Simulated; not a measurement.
Here is an unrelaxed guess for CrSi6Mo2.

Space group Fmmm (No. 69). a = 4.741 Å, b = 8.235 Å, c = 14.223 Å, α = 90.00°, β = 90.00°, γ = 90.00°
| atom | site | symmetry | x | y | z |
| --- | --- | --- | --- | --- | --- |
| Cr | 4a | mmm | 0.0000 | 0.0000 | 0.0000 |
| Si | 16m | m.. | 0.5000 | 0.8330 | 0.6667 |
| Si | 8h | m2m | 0.5000 | 0.8330 | 0.0000 |
| Mo | 8i | mm2 | 0.0000 | 0.0000 | 0.6667 |

Computed with DFT PBE, scalar-relativistic, plane waves, PAW. Plane waves to 420 eV, a k mesh through Γ of 4×4×4 on the computed 9-atom cell and Gaussian smearing (0.10 eV); collinear spin from starting moments 3.0 0.0 0.0 0.0 0.0 0.0 0.0 0.0 0.0 μB.

Formation energies are uncorrected and refer to the elements' standard structures at the same level.

Question: What does a single point on this coarse mesh give?

Answer: The pressure is -22.9 GPa (the mean over three directions, positive in compression), the largest force is 0.54 eV/Å, and the energy is −0.23 eV/atom against the elements. The shortest distance is 2.74 Å.

Question: How much does it gain on relaxing, and where does it end?

Answer: Relaxing gains about 0.20 eV/atom (the start's value is from the coarse mesh, so the gain is rough) in 10 ionic steps and ends at −0.43 eV/atom on the finer mesh. The symmetry stays Fmmm (No. 69). The volume per atom shrinks by 15.1 %, from 15.4 to 13.1 Å³. The shortest distance goes from 2.74 Å (Si–Si) to 2.55 Å (Cr–Si and Si–Si). Conventional cell: a = 4.499 Å, b = 7.776 Å, c = 13.471 Å. Cr is surrounded by 10 Si at 2.55–2.60 Å and 4 Mo at 3.17 Å; Si on a site of symmetry m is surrounded by 5 Si at 2.55–2.68 Å, 1 Cr at 2.55 Å, 4 Mo at 2.59–2.62 Å and 4 Si at 3.15–3.23 Å; Mo is surrounded by 10 Si at 2.58–2.62 Å, 2 Cr at 3.17 Å and 2 Mo at 3.19 Å; 1 more site not described.

The last run used a 10×10×10 mesh for its 9-atom cell and Gaussian smearing of 0.10 eV. Trial moments died out on the coarse mesh, so the last step has no spin; another magnetic start might hold. The relaxation can't lower the symmetry of the start. A later test with randomly moved atoms came back to the same energy, though modes that don't fit the test's cell weren't probed.

Wall time of the runs with 9 atoms in the input, where recorded: PBE single point, 14 s; PBE cell relaxation (2 runs), 53 to 78 s each. They ran on 4 threads of Intel Xeon at 2.7 GHz. Launch command: `dft run input.yaml --threads 4 --pin off --max-ram 8192MiB --backend cpu --events-out ev --progress --plain --runs-dir out`. The times give a sense of scale, and aren't a controlled comparison. The hosts were shared, and the program was a development build.
